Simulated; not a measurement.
Level of theory: DFT PBE, scalar-relativistic, plane waves, PAW. The screen uses 420 eV, coarse Γ-centred meshes (up to 0.6 Å⁻¹ on the start cell), Gaussian smearing of 0.2 eV, tolerances of 0.08 eV/Å and 0.8 GPa and 16 steps at most, with the symmetry of each start kept. No spin polarisation. Energies are free energies per atom, good to about 0.1 eV/atom between metallic cells, end volumes are rough, and groups of ends are read at 0.1 Å.

Two trial cells of Cu3Mo2, not yet relaxed:

A.

Space group P6_3/mmc (No. 194). a = 3.318 Å, b = 3.318 Å, c = 14.631 Å, α = 90.00°, β = 90.00°, γ = 120.00°
| atom | site | symmetry | x | y | z |
| --- | --- | --- | --- | --- | --- |
| Cu | 4f | 3m. | 0.3333 | 0.6667 | 0.9722 |
| Cu | 2d | -6m2 | 0.3333 | 0.6667 | 0.7500 |
| Mo | 4f | 3m. | 0.3333 | 0.6667 | 0.1399 |

B.

Space group Cmme (No. 67). a = 3.050 Å, b = 4.310 Å, c = 21.570 Å, α = 90.00°, β = 90.00°, γ = 90.00°
```json
{"atom": "Cu", "site": "4g", "symmetry": "mm2", "x": "0.5000", "y": "0.2500", "z": "0.0500"}
{"atom": "Cu", "site": "4g", "symmetry": "mm2", "x": "0.5000", "y": "0.7500", "z": "0.1500"}
{"atom": "Cu", "site": "4g", "symmetry": "mm2", "x": "0.5000", "y": "0.2500", "z": "0.2500"}
{"atom": "Mo", "site": "4g", "symmetry": "mm2", "x": "0.5000", "y": "0.2500", "z": "0.4500"}
{"atom": "Mo", "site": "4g", "symmetry": "mm2", "x": "0.5000", "y": "0.7500", "z": "0.3500"}
```

Task: Compare their energies before and after the relaxation.

Result: As given, B is lower by 1.13 eV/atom. Relaxed, B is lower by 0.79 eV/atom, so the order holds. A goes from P6_3/mmc at 13.9 Å³/atom to P6_3/mmc at 16.5 Å³/atom and gains 0.43 eV/atom. B goes from Cmme at 14.2 Å³/atom to Cmme at 13.7 Å³/atom and gains 0.08 eV/atom. The closest pair in A goes from Cu–Cu at 2.08 Å to Mo–Mo at 2.31 Å. The closest pair in B goes from Cu–Cu and Mo–Mo at 2.64 Å to Cu–Cu at 2.47 Å. At the end: counting all near atoms (those within 1.25 times the shortest distance at each site), A has Cu 8, Mo 8 and B has Cu 12, Mo 14.

Time and hardware: of two of the runs behind this (PBE cell relaxation; inputs of 10 atoms), the shorter took 88 s of wall time and the longer 95 s, on one thread of Intel Xeon Platinum 8259CL (Skylake/Cascade Lake). Launch command: `dft run input.yaml --threads 1 --pin off --max-ram 2560MiB --backend cpu --events-out ev --progress --plain --runs-dir out`. The hosts were shared with other jobs. The program was a development build.
